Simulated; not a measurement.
**linear K chain under tension and compression**

Aim: how do moment and conductance of the linear K chain follow its length?

Program: an electronic-structure code. Level of theory: DFT PBE, plane waves, PAW; relaxation of a chain's period, in the first sound run; inputs show where later runs differ. Results are calculated unless marked as measured.

## 1. Starting point

The cell holds 1 atom: 1 K. Cell: a = 12.000 Å, b = 12.000 Å, c = 3.776 Å, α = 90.0°, β = 90.0°, γ = 90.0°. Vacuum lies along a and b. The structure's axis is c.

## 2. The relaxed wire

Band widths follow the bond lengths, so the chain is relaxed first. The atoms and the third cell vector are free; the box across stays fixed as vacuum. Moments are seeded so that a magnetic state can form if it lies lower. A Fermi-Dirac smearing is set since the result may be a metal. The pressure printed is a third of the stress's trace over the whole box, vacuum included; only the stress along the axis is relaxed.

The input, input.yaml:

```yaml
crystal:
  lattice:
    - [12.0, 0.0, 0.0]
    - [0.0, 12.0, 0.0]
    - [0.0, 0.0, 3.7758]
  atoms:
    - { symbol: K, position: [0.5, 0.5, 0.0], spin: 0.5 }
magnetization:
  spin_polarized: true
kpoints:
  mp_grid: { grid: [1, 1, 22] }
scf:
  occupations: { method: fermi_dirac, width: 0.05 }
hamiltonian:
  xc: pbe
relax:
  cell: { fix: [a, b, alpha, beta, gamma] }
  max_steps: 60
```

Command:

```bash
> dft run input.yaml --threads 8 --pin off --max-ram 16384MiB --backend cpu --events-out ev --progress --plain --runs-dir out
```

Numbers of over 12 decimals in the logs are rounded to 6 here.

The log of the run:

```text
Engine: dft, aarch64-unknown-linux-gnu
Pseudopotentials: kind: paw
Pseudopotential: K, paw, valence charge 9, recommended cutoff 420 eV (normal), K.paw
Functional definition: PBE
  parameter kappa = 0.804
  parameter beta = 0.066725
  exchange = pbe_x(kappa = kappa, mu = beta*pi^2/3)
  correlation = pbe_c(beta = beta)
Crystal: 1 atoms, lattice volume = 543.715 Å³
Basis set: ecut = 420 eV, 10621 PW (Γ), exchange–correlation on 162×162×54 points (8 copies of the dense FFT grid, shifted against one another)
Bands: 9, of which v1, the nominal top of the filled ones, is band 5 counted from 1 (4 counted from 0)
Symmetry: 16 space group operations
Space group: P4/mmm (ITA 123), of the structure as read, at distance tolerance 8.2e-5 Å
Magnetic group: BNS 123.339 (UNI 999), of the structure as read, at distance tolerance 8.2e-5 Å
k-points: 12 of 22
Non-local potential: K, projectors of the file, l = 0: 3, l = 1: 2, l = 2: 2
PAW form: soft (Blöchl's): semilocal exchange-correlation on the pseudo side does not see the compensation charge
PAW one-centre angular grid: K, 110 points (default); XC on 64 Gauss nodes
Initial density: superposition of atomic densities (neutral atoms: chi_scale 0, normalization atom)
Starting moments: Σ|m| = 0.5 μB on 1 of 1 site
Initial wavefunctions: pseudopotential atomic-orbital guess
Functional: x = pbe(κ = 0.804, μ = 0.219515), c = pbe(β = 0.066725)
iter 1 solved again at ethr=2.82e-4 eV; its pass at ethr=3.10e-3 eV (dr2=2.54e-2 eV) is discarded
SCF iter   1: F=—  HF=-1537.203467 eV  |F-HF|=—  |Δ(HF+E_count)|=         —  Δρ=4.96e-3 (↑4.96e-3 ↓4.21e-3)  dr2=2.98e-2  dr2_m=1.03e-1  M=0.019 μB ∫|m|=0.030 μB  β_m=0.30  ethr=2.82e-4  ⟨swp⟩=1.1  Hψ=2407  notcnv=0
eigensolver tolerance schedule calibrated: the retry pair's looser diagonalisation under-reported the residual by θ = 0.15 (0.14/decade); ethr = c·dr2/N_el runs at the constant in force after the calibration composes with the one it found (an armed cap, an earlier calibration), c = 4.9e-2
preconditioner: auto → Resta (q_TF=auto, 1.377 Å⁻¹)  ε∞=1.4  [insulator: Δε(μ)=0.190 eV  Ē_g=2.577 eV  σ=0.050 eV  W_gap=0.74  n_scr=20 (ndim 8)  ℏωp=1.6 eV  f_vac=0.676  D(μ)=0.51/eV (n_scr^D=0)  ε∞_Penn≈1.4  vacuum switching on, ρ_ref=4.8e-4 e/Å³]
spin=Collinear: Resta preconditioning applied to the charge; magnetization (m = ρ↑ − ρ↓) channel mixes plain (no charge-response kernel on spin).
SCF iter   2: F=—  HF=-1537.232631 eV  |F-HF|=—  |Δ(HF+E_count)|=   2.92e-2  Δρ=3.45e-3 (↑3.45e-3 ↓3.08e-3)  dr2=1.51e-2  dr2_m=5.22e-2  M=0.014 μB ∫|m|=0.022 μB  β_m=0.30  ethr=1.62e-4  ⟨swp⟩=3.2  Hψ=385  notcnv=0
SCF iter   3: F=—  HF=-1537.249449 eV  |F-HF|=—  |Δ(HF+E_count)|=   1.68e-2  Δρ=2.43e-3 (↑2.18e-3 ↓2.43e-3)  dr2=7.68e-4  dr2_m=2.64e-2  M=0.010 μB ∫|m|=0.016 μB  β_m=0.30  ethr=8.19e-5  ⟨swp⟩=3.2  Hψ=489  notcnv=0
SCF iter   4: F=—  HF=-1537.256162 eV  |F-HF|=—  |Δ(HF+E_count)|=   6.71e-3  Δρ=1.64e-3 (↑1.63e-3 ↓1.64e-3)  dr2=2.19e-5  dr2_m=1.34e-2  M=0.007 μB ∫|m|=0.012 μB  β_m=0.30  ethr=4.18e-6  ⟨swp⟩=2.3  Hψ=378  notcnv=0
SCF iter   5: F=—  HF=-1537.259527 eV  |F-HF|=—  |Δ(HF+E_count)|=   3.37e-3  Δρ=1.17e-3 (↑1.17e-3 ↓1.17e-3)  dr2=8.30e-6  dr2_m=6.79e-3  M=0.005 μB ∫|m|=0.009 μB  β_m=0.30  ethr=1.19e-7  ⟨swp⟩=2.0  Hψ=327  notcnv=0
SCF iter   6: F=—  HF=-1537.261212 eV  |F-HF|=—  |Δ(HF+E_count)|=   1.69e-3  Δρ=8.33e-4 (↑8.33e-4 ↓8.31e-4)  dr2=2.63e-7  dr2_m=3.45e-3  M=0.004 μB ∫|m|=0.007 μB  β_m=0.30  ethr=4.52e-8  ⟨swp⟩=2.2  Hψ=334  notcnv=0
Mixer restart at iter 6: flushing history
spin-set hold released at iteration 6 (site moments contracting): the magnetisation degrees of freedom join the quasi-Newton model from the next iteration; the mixer history was flushed
SCF iter   7: F=—  HF=-1537.262055 eV  |F-HF|=—  |Δ(HF+E_count)|=   8.43e-4  Δρ=5.94e-4 (↑5.94e-4 ↓5.93e-4)  dr2=1.39e-7  dr2_m=1.76e-3  M=0.003 μB ∫|m|=0.005 μB  β_m=0.65  ethr=1.43e-9  ⟨swp⟩=3.1  Hψ=422  notcnv=0
SCF iter   8: F=—  HF=-1537.262918 eV  |F-HF|=—  |Δ(HF+E_count)|=   8.63e-4  Δρ=8.72e-6 (↑8.72e-6 ↓8.56e-6)  dr2=2.09e-9  dr2_m=3.72e-7  M=0.000 μB ∫|m|=0.001 μB  β_m=0.82  ethr=7.56e-10  ⟨swp⟩=3.9  Hψ=513  notcnv=0
SCF iter   9: F=—  HF=-1537.262960 eV  |F-HF|=—  |Δ(HF+E_count)|=   4.13e-5  Δρ=2.65e-6 (↑2.65e-6 ↓2.63e-6)  dr2=4.56e-9  dr2_m=3.46e-8  M=0.000 μB ∫|m|=0.000 μB  β_m=0.91  ethr=1.14e-11  ⟨swp⟩=4.4  Hψ=595  notcnv=0
SCF iter  10: F=—  HF=-1537.262960 eV  |F-HF|=—  |Δ(HF+E_count)|=   1.95e-7  Δρ=3.94e-7 (↑2.75e-7 ↓3.94e-7)  dr2=5.42e-10  dr2_m=5.53e-10  M=0.000 μB ∫|m|=0.000 μB  β_m=0.91  ethr=1.14e-11  ⟨swp⟩=3.5  Hψ=544  notcnv=0
SCF iter  11: F=—  HF=-1537.262960 eV  |F-HF|=—  |Δ(HF+E_count)|=   7.77e-9  Δρ=1.56e-7 (↑1.42e-7 ↓1.56e-7)  dr2=1.44e-11  dr2_m=1.09e-10  M=0.000 μB ∫|m|=0.000 μB  β_m=0.95  ethr=2.95e-12  ⟨swp⟩=2.7  Hψ=438  notcnv=0
SCF iter  12: F=-1537.262960 eV  HF=-1537.262960 eV  |F-HF|=1.43e-11  |Δ(HF+E_count)|=   1.90e-9  Δρ=3.12e-8 (↑3.12e-8 ↓2.36e-8)  dr2=7.14e-12  dr2_m=1.72e-12  M=0.000 μB ∫|m|=0.000 μB  ethr=1.00e-12  ⟨swp⟩=2.5  Hψ=434  notcnv=0
WARN: the starting moments were not kept: the SCF closed with an absolute magnetisation of 3.1e-6 μB, where they sum to 0.5 μB in size (1 site). That is at most 0.1 of that sum. Measured as dr2_m measures the in/out step, that magnetisation stands 5.6e-13 eV from none, at or under the dr2_threshold of 1.0e-7 eV: it is no larger than a step whose dr2_m would equal this threshold. The system may hold no moment; this SC [...]
SCF 1 converged in 12 iterations: F = -1537.262960 eV  dr2 = 7.14e-12
  greatest PAW one-centre occupation: 0.989 electrons in one spin orbital (limit 2), on the K atom at site 0 (counted from 0), in its partial waves of l = 0
relax step   1: F+E_penalty+E_count = -1537.26295990 eV  Δ(F+E_penalty+E_count) = +0.000e0 eV  max|allowed force component| = 0.000e0 eV/Å  Δτ_max = 0.0000 Å  P = +0.075 GPa  Ω = 543.715 Å³  fix = [a, b, alpha, beta, gamma]  reactions: a -0.010, b -0.010 GPa  (12 SCF iters, dr2 threshold 1.00e-7 eV, accepted)
Crystal: 1 atoms, lattice volume = 547.586 Å³
Basis set: ecut = 420 eV, 10717 PW (Γ), exchange–correlation on 162×162×54 points (8 copies of the dense FFT grid, shifted against one another)
Initial density: handed on by an earlier stage of this run
Starting moments: Σ|m| = 0.5 μB on 1 of 1 site; this step starts from the density that it was given
Initial wavefunctions: those handed on with the density
iter 1 solved again at ethr=7.84e-7 eV; its pass at ethr=3.10e-3 eV (dr2=7.05e-5 eV) is discarded
[...]
iter 6 did not close the SCF: its close was put off for a magnetic moment that had not settled (scf_convergence_deferred on its scf_iter line)
SCF iter   6: F=-1537.296380 eV  HF=-1537.296380 eV  |F-HF|=3.79e-10  |Δ(HF+E_count)|=   8.02e-9  Δρ=8.63e-8 (↑8.63e-8 ↓6.71e-8)  dr2=3.27e-11  dr2_m=2.71e-11  M=-0.000 μB ∫|m|=0.000 μB  β_m=0.96  ethr=1.06e-11  ⟨swp⟩=1.0  Hψ=625  notcnv=0
SCF iter   7: F=-1537.296380 eV  HF=-1537.296380 eV  |F-HF|=3.23e-11  |Δ(HF+E_count)|=  5.89e-10  Δρ=1.54e-8 (↑1.54e-8 ↓1.52e-8)  dr2=1.02e-13  dr2_m=1.23e-12  M=-0.000 μB ∫|m|=0.000 μB  ethr=1.00e-12  ⟨swp⟩=1.0  Hψ=636  notcnv=0
the starting moments were not kept: the SCF closed with an absolute magnetisation of 2.8e-6 μB, where they sum to 0.5 μB in size (1 site). That is at most 0.1 of that sum. Measured as dr2_m measures the in/out step, that magnetisation stands 4.9e-13 eV from none, at or under the dr2_threshold of 1.0e-7 eV: it is no larger than a step whose dr2_m would equal this threshold.
SCF 3 converged in 7 iterations: F = -1537.296380 eV  dr2 = 1.02e-13
relax step   3: F+E_penalty+E_count = -1537.29638044 eV  Δ(F+E_penalty+E_count) = -2.770e-2 eV  max|allowed force component| = 0.000e0 eV/Å  Δτ_max = 0.0000 Å  P = +0.031 GPa  Ω = 574.092 Å³  energy of the carried Pulay correction = -1.974e-5 eV  fix = [a, b, alpha, beta, gamma]  reactions: a -0.010, b -0.010 GPa  (7 SCF iters, dr2 threshold 1.00e-7 eV, accepted)
[...]
relax step   4: F+E_penalty+E_count = -1537.30753361 eV  Δ(F+E_penalty+E_count) = -1.115e-2 eV  max|allowed force component| = 0.000e0 eV/Å  Δτ_max = 0.0000 Å  P = +0.002 GPa  Ω = 600.399 Å³  energy of the carried Pulay correction = -3.648e-5 eV  fix = [a, b, alpha, beta, gamma]  reactions: a -0.010, b -0.010 GPa  (7 SCF iters, dr2 threshold 3.20e-8 eV, accepted)
[...]
relax step   5: F+E_penalty+E_count = -1537.30830416 eV  Δ(F+E_penalty+E_count) = -7.706e-4 eV  max|allowed force component| = 0.000e0 eV/Å  Δτ_max = 0.0000 Å  P = -0.005 GPa  Ω = 608.523 Å³  energy of the carried Pulay correction = -4.158e-5 eV  fix = [a, b, alpha, beta, gamma]  reactions: a -0.010, b -0.010 GPa  (6 SCF iters, accepted)
Basis set: ecut = 420 eV, 11871 PW (Γ), exchange–correlation on 162×162×60 points (8 copies of the dense FFT grid, shifted against one another)
Initial wavefunctions: pseudopotential atomic-orbital guess (no wavefunctions were taken with the density)
iter 1 solved again at ethr=1.41e-6 eV; its pass at ethr=3.10e-3 eV (dr2=1.27e-4 eV) is discarded
SCF iter   1: F=—  HF=-1537.308335 eV  |F-HF|=—  |Δ(HF+E_count)|=         —  Δρ=4.47e-6 (↑4.47e-6 ↓4.47e-6)  dr2=5.54e-8  dr2_m=4.12e-12  M=-0.000 μB ∫|m|=0.000 μB  β_m=0.30  ethr=1.41e-6  ⟨swp⟩=2.8  Hψ=2604  notcnv=0
eigensolver tolerance schedule: the retry pair's looser diagonalisation over-reported the residual by 2298.08 of it (diagonalisation noise at an unbounded share of the residual, at the tolerance the schedule requests for it); recorded, not acted on — ethr = c·dr2/N_el stays at c = 1.0e-1
preconditioner: auto → Resta (q_TF=auto, 1.352 Å⁻¹)  ε∞=1.4  [insulator: Δε(μ)=0.218 eV  Ē_g=2.369 eV  σ=0.050 eV  W_gap=0.80  n_scr=20 (ndim 8)  ℏωp=1.5 eV  f_vac=0.702  D(μ)=0.68/eV (n_scr^D=0)  ε∞_Penn≈1.4  vacuum switching on, ρ_ref=4.1e-4 e/Å³]
spin=Collinear: Resta preconditioning applied to the charge; magnetization (m = ρ↑ − ρ↓) channel mixes plain (no charge-response kernel on spin).
SCF iter   2: F=—  HF=-1537.308391 eV  |F-HF|=—  |Δ(HF+E_count)|=   5.55e-5  Δρ=3.17e-6 (↑3.17e-6 ↓3.17e-6)  dr2=2.70e-8  dr2_m=2.79e-12  M=-0.000 μB ∫|m|=0.000 μB  β_m=0.63  ethr=6.15e-10  ⟨swp⟩=2.9  Hψ=381  notcnv=0
SCF iter   3: F=—  HF=-1537.308404 eV  |F-HF|=—  |Δ(HF+E_count)|=   1.35e-5  Δρ=2.54e-7 (↑2.54e-7 ↓2.53e-7)  dr2=6.59e-10  dr2_m=3.52e-13  M=-0.000 μB ∫|m|=0.000 μB  β_m=0.62  ethr=3.00e-10  ⟨swp⟩=2.8  Hψ=428  notcnv=0
SCF iter   4: F=—  HF=-1537.308403 eV  |F-HF|=—  |Δ(HF+E_count)|=   1.20e-6  Δρ=1.16e-7 (↑1.16e-7 ↓1.16e-7)  dr2=8.94e-11  dr2_m=1.62e-13  M=-0.000 μB ∫|m|=0.000 μB  β_m=0.81  ethr=7.33e-12  ⟨swp⟩=3.3  Hψ=328  notcnv=0
SCF iter   5: F=-1537.308403 eV  HF=-1537.308403 eV  |F-HF|=4.55e-12  |Δ(HF+E_count)|=   2.42e-8  Δρ=6.17e-9 (↑4.59e-9 ↓6.17e-9)  dr2=1.47e-12  dr2_m=1.95e-14  M=-0.000 μB ∫|m|=0.000 μB  ethr=1.00e-12  ⟨swp⟩=3.6  Hψ=870  notcnv=0
the starting moments were not kept: the SCF closed with an absolute magnetisation of 4.0e-7 μB, where they sum to 0.5 μB in size (1 site). That is at most 0.1 of that sum. Measured as dr2_m measures the in/out step, that magnetisation stands 9.6e-15 eV from none, at or under the dr2_threshold of 1.0e-11 eV: it is no larger than a step whose dr2_m would equal this threshold.
SCF 6 converged in 5 iterations: F = -1537.308403 eV  dr2 = 1.47e-12
relax step   6: F+E_penalty+E_count = -1537.30840320 eV  Δ(F+E_penalty+E_count) = -9.904e-5 eV  max|allowed force component| = 0.000e0 eV/Å  Δτ_max = 0.0000 Å  P = -0.005 GPa  Ω = 608.523 Å³  fix = [a, b, alpha, beta, gamma]  reactions: a -0.010, b -0.010 GPa  stress off target by 5.24e-3 GPa on what of the cell is left free  SCF on the basis re-selected at this cell (its energy is not comparable with the rows above)  (5 SCF iters)
basis re-selected at this cell: Δ(F+E_penalty+E_count) = -9.904e-5 eV, ΔP = +0.000 GPa vs the last step (what re-selecting the basis moved, of the pressure what is left beyond the Pulay correction that the steps carried, after the strain that the cell walked since its last selection, with what the two solves' SCF thresholds leave and, on support functions, any second-order correction that the steps lacked; it is no measure of the basis error at this ecutwfc). The dense FFT grid was sized anew with the basis: this SCF ran on 81×81×30 points, the steps before it on 81×81×27, so part of this shift can come from that change (see relax.cell in the input reference). [rest of the remark cut]
SCF converged after 5 iterations
Magnetization: -0.0000 μB (4.5000 up, 4.5000 down)
Absolute magnetization: 0.0000 μB (∫|ρ↑−ρ↓|, with the PAW one-centre terms)
Spin contamination: 0.0000 ħ² per cell (⟨S²⟩ above its minimum at these occupations)
Per-site moments (μB) at R_I (Å): [(-1.207813779818957e-7, 1.743166)]
Free energy (F): -1537.308403 eV
Harris-Foulkes:  -1537.308403 eV  (|F-HF|=4.55e-12)
Internal energy: -1537.302158 eV  (E = F + TS)
E sigma→0 (E₀):  -1537.305281 eV
Entropy (-TS):   -0.006245 eV (-6.245 meV/atom)
Fermi energy:    -1.910710 eV
--- Per-component energies (eV) ---
  E_band       = -179.085066
  E_kinetic    = 251.503164
  E_local      = -1310.064122  (includes V_loc(G=0)·N_el)
  E_nonlocal   = 13.188912
  E_hartree    = 528.696350
  E_xc         = -133.090284
  E_vxc        = -162.148045  (∫ρ·V_xc dr)
  E_paw        = -781.885816  (= ΣΔE_a)
  E_vpaw       = -28.957670  (= ΣTr[D̂ρ^β])
  E_aug_tail   = -0.000003  (compensation charges beyond the density's cutoff)
  E_ewald      = -105.650359
  E_smearing   = -0.006245  (= −TS)
  E_closure    = -0.000000  (closes the sum)
  Σ components = -1537.308403   (vs F -1537.308403, Δ=0.00e0)
--- Forces (eV/Å), atoms counted from 1 ---
  atom   1  K      0.00000000     0.00000000     0.00000000
  max |Σ_I F_I| component: 1.26e-29 eV/Å
--- Stress (GPa, compression-positive) ---
       -0.009858       0.000000       0.000000
        0.000000      -0.009858       0.000000
        0.000000       0.000000       0.005238
  P = ⅓ Tr σ = -0.0048 GPa (-0.048 kbar)
--- Relaxed structure (5 steps of the walk, 5 accepted, 1 SCFs on fresh bases) ---
  F+E_penalty+E_count = -1537.30840320 eV   max|allowed force component| = 0.000e0 eV/Å   (the final SCF, on the basis selected at the relaxed cell)
  cell:  # Å, volume = 608.5233 Å³
    - [12.0, 0.0, 0.0]
    - [0.0, 12.0, 0.0]
    - [0.0, 0.0, 4.225856]
  atoms:
    - { symbol: K, position: [0.5, 0.5, 0.0] }
```

Run time: 7.6 s. Hardware: 8 threads of Arm Neoverse V2, shared host; peak memory 0.81 GiB.

The steps of the relaxation:

```tsv
step	energy less that of the first step (eV)	largest force component (eV/Å)	pressure (GPa)	volume (Å³)
1	0.0000	0.0000	0.08	543.72
2	-0.0057	0.0000	0.07	547.59
3	-0.0334	0.0000	0.03	574.09
4	-0.0446	0.0000	0.00	600.40
5	-0.0453	0.0000	-0.01	608.52
6*	-0.0454	0.0000	0.00	608.52
```

Relaxation steps marked * repeat the geometry before them on a plane-wave basis chosen anew for their cell, so energy and pressure can jump there.

```tsv
cell as run	before	after	change
c (Å)	3.776	4.226	+11.9 %
```

The relaxed structure:

```
K
1.0
    12.00000    0.00000    0.00000
     0.00000   12.00000    0.00000
     0.00000    0.00000    4.22586
K
1
Direct
  0.50000 0.50000 0.00000
```

This step gave:

| Item | Value |
| --- | --- |
| energy at zero smearing | -1537.3053 eV |
| cell length along the wire | 4.226 Å |

The cell's length comes to 4.226 Å with no moment.

## 3. The chain at a fixed length, period over the relaxed period 0.88, k-mesh 1×1×22

This step: DFT PBE, plane waves, PAW; channels and complex bands of a perfect chain.

The period is set to 0.88 times the relaxed one: shorter bonds widen the bands.

The cell differs from the one that the last finished run ended in (c 4.226 → 3.719 Å).

input.yaml, the sections that differ from step 2:

```yaml
crystal:
  lattice:
    - [12.0, 0.0, 0.0]
    - [0.0, 12.0, 0.0]
    - [0.0, 0.0, 3.7187536792]
  atoms:
    - { symbol: K, position: [0.5, 0.5, 0.0], spin: 0.5 }
output:
  transmission:
    e_range: [-2, 2]
    de: 0.035
    kmesh: [1, 1]
    reduced_basis: true
    leads: [[0, 0]]
  stress: true
# magnetization, kpoints, scf, hamiltonian: as in step 2
# relax: removed
```

The log of the run:

```text
[...]
Crystal: 1 atoms, lattice volume = 535.501 Å³
Basis set: ecut = 420 eV, 10461 PW (Γ)
Bands: 9, of which v1, the nominal top of the filled ones, is band 5 counted from 1 (4 counted from 0)
Symmetry: 16 space group operations
[...]
k-points: 12 of 22
[...]
Starting moments: Σ|m| = 0.5 μB on 1 of 1 site
[...]
SCF iter  12: F=-1537.249282 eV  HF=-1537.249282 eV  |F-HF|=4.09e-12  |Δ(HF+E_count)|=  3.97e-10  Δρ=1.65e-8 (↑1.10e-8 ↓1.65e-8)  dr2=5.27e-13  dr2_m=8.06e-13  M=-0.000 μB ∫|m|=0.000 μB  ethr=1.00e-12  ⟨swp⟩=3.0  Hψ=564  notcnv=0
SCF 1 converged in 12 iterations: F = -1537.249282 eV  dr2 = 5.27e-13
[...]
transmission: 10 of 60 steps passed
transmission: 15 of 60 steps passed
[...]
transmission: 60 of 60 steps passed
SCF converged after 12 iterations
Magnetization: -0.0000 μB (4.5000 up, 4.5000 down)
Absolute magnetization: 0.0000 μB (∫|ρ↑−ρ↓|, with the PAW one-centre terms)
[...]
Per-site moments (μB) at R_I (Å): [(2.5796838856656636e-7, 1.53398589267)]
Free energy (F): -1537.249282 eV
[...]
Internal energy: -1537.245328 eV  (E = F + TS)
E sigma→0 (E₀):  -1537.247305 eV
Entropy (-TS):   -0.003954 eV (-3.954 meV/atom)
Fermi energy:    -1.798708 eV
[...]
--- Stress (GPa, compression-positive) ---
       -0.010326       0.000000       0.000000
        0.000000      -0.010326      -0.000000
        0.000000      -0.000000       0.290328
  P = ⅓ Tr σ = 0.0899 GPa (0.899 kbar)
--- Band table (eV; the first three rows and the last of 24) ---
[...]
--- Transmission ---
  basis      : 1265 plane waves across, 5 finite elements along
  points     : 1, standing for a mesh of 1 x 1
  filling    : by the input's occupations and mesh, since the crystals that have channels conduct as metals do. If one of these is a semiconductor, that mesh has misplaced its level
  energies   : 115 from -2.000000 to 1.990000 eV about the Fermi level, 0.035000 eV apart; the leads are filled to 0.000000 eV, and channels, transmission and decay are at -0.005000 eV
  crystal 0  : K1, at the sites [0, 0], period 3.7188 Å: whole cells are its period
    offset         : up to 0.0000 Å between an atom of the period and one for which it stands
    filled         : 4.8 meV over the level at which it is neutral
    channels       : 1.000000e0 up, 1.000000e0 down
    conductance    : 5.3806e13 S/m² at 300 K; may be off by some 0.0 % by where its bands' edges are placed, 0.0 % from the distance to neutral
```

Wall time 64 s (8 threads); peak memory 1.2 GiB.

In the SCF lines HF is the Harris–Foulkes energy and dr2 the Hartree energy of the density residual, in eV; the loop may stop once dr2 is under the threshold and the program's other checks hold. Hψ counts applications of the Hamiltonian.

This step gave:

- energy at zero smearing: -1537.2473 eV
- channels at the energy nearest the Fermi level, spin up: 1
- channels at the energy nearest the Fermi level, spin down: 1
- conductance of the lead as this run defines it: 1.0000 G₀
- band gap: 0 eV

The open channels of the lead by energy, zero at the Fermi level:

```tsv
energy (eV)	spin up	spin down
-2.00	0	0
-1.90	0	0
-1.79	0	0
-1.69	0	0
-1.58	0	0
-1.48	0	0
-1.37	0	0
-1.23	0	0
-1.12	0	0
-1.02	0	0
-0.92	0	0
-0.81	1	1
-0.70	1	1
-0.60	1	1
-0.49	1	1
-0.39	1	1
-0.28	1	1
-0.18	1	1
-0.07	1	1
-0.01	1	1
0.07	1	1
0.17	1	1
0.28	1	1
0.38	1	1
0.48	1	1
0.59	1	1
0.69	1	1
0.80	1	1
0.91	1	1
1.01	1	1
1.11	3	3
1.22	3	3
1.36	3	3
1.47	3	3
1.57	3	3
1.68	3	3
1.78	3	3
1.89	4	4
1.99	3	3
```

At the computed energy nearest the Fermi level there are 1 spin-up and 1 spin-down channels, and the thermal average gives 1.000 G₀.

(Part 1 of 2 ends here.)

[Logs are printed without paths, hosts, clocks, repeated set-up lines and the standing remarks that a program may print on its own settings, such as how far it seeks lower states.]

[Hosts, paths, dates, database ids (printed as entryN), source tags and the programs' standing remarks are cut or masked in the printed files.]
